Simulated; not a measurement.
**TlBiTe2: response properties**

Method: DFT PBE, scalar-relativistic, plane waves, PAW.

### Step 1. The structure to begin with

The structure is trigonal, space group R-3m (No. 166). Conventional cell: a = 4.527 Å, b = 4.527 Å, c = 23.118 Å, α = 90.00°, β = 90.00°, γ = 120.00°. Around Tl (site symmetry -3m) lie 6 Te at 3.25 Å. Around Bi (site symmetry -3m) lie 6 Te at 3.25 Å. Te (site symmetry 3m) has 3 Bi at 3.25 Å and 3 Tl at 3.25 Å as nearest neighbours.

Coordinates:

```xyz
4
Lattice="2.2633 1.3067 7.7059 -2.2633 1.3067 7.7059 0.0000 -2.6135 7.7059" Properties=species:S:1:pos:R:3 pbc="T T T"
Tl    0.0000    0.0000    0.0000
Bi    0.0000    0.0000   11.5588
Te    0.0000    0.0000   17.3382
Te    0.0000    0.0000    5.7794
```

The structure comes from the Crystallography Open Database.

(A quick probe on a coarse mesh, which set the mesh and smearing, is not shown.)

### Step 3. Rough relaxation on the coarse mesh

File input.yaml:

```yaml
crystal:
  lattice:
    - [2.2633308437, 1.3067346719, 7.7058774315]
    - [-2.2633308437, 1.3067346719, 7.7058774315]
    - [0.0, -2.6134693437, 7.7058774315]
  atoms:
    - { symbol: Tl, position: [0.0, 0.0, 0.0] }
    - { symbol: Bi, position: [0.5, 0.5, 0.5] }
    - { symbol: Te, position: [0.75, 0.75, 0.75] }
    - { symbol: Te, position: [0.25, 0.25, 0.25] }
basis:
  ecutwfc: 240.0
kpoints:
  mp_grid: { grid: [6, 6, 6] }
hamiltonian:
  xc: pbe
scf:
  occupations: { method: gaussian, width: 0.1 }
output:
  forces: true
  stress: true
  eigenvalues: true
relax:
  adjacent_minimum: "off"
  f_tol: 0.05
  max_steps: 80
  cell: { stress_tol: 0.5 }
```

Launch:

```
> dft run input.yaml --threads 1 --pin off --max-ram 2560MiB --backend cpu --events-out ev --progress --plain --runs-dir out
```

**Question.** How long does this run take on 1 thread of AMD EPYC (Zen 3), shared host, and how much memory does it need?

About 2.5 min, with a peak of 0.42 GiB.
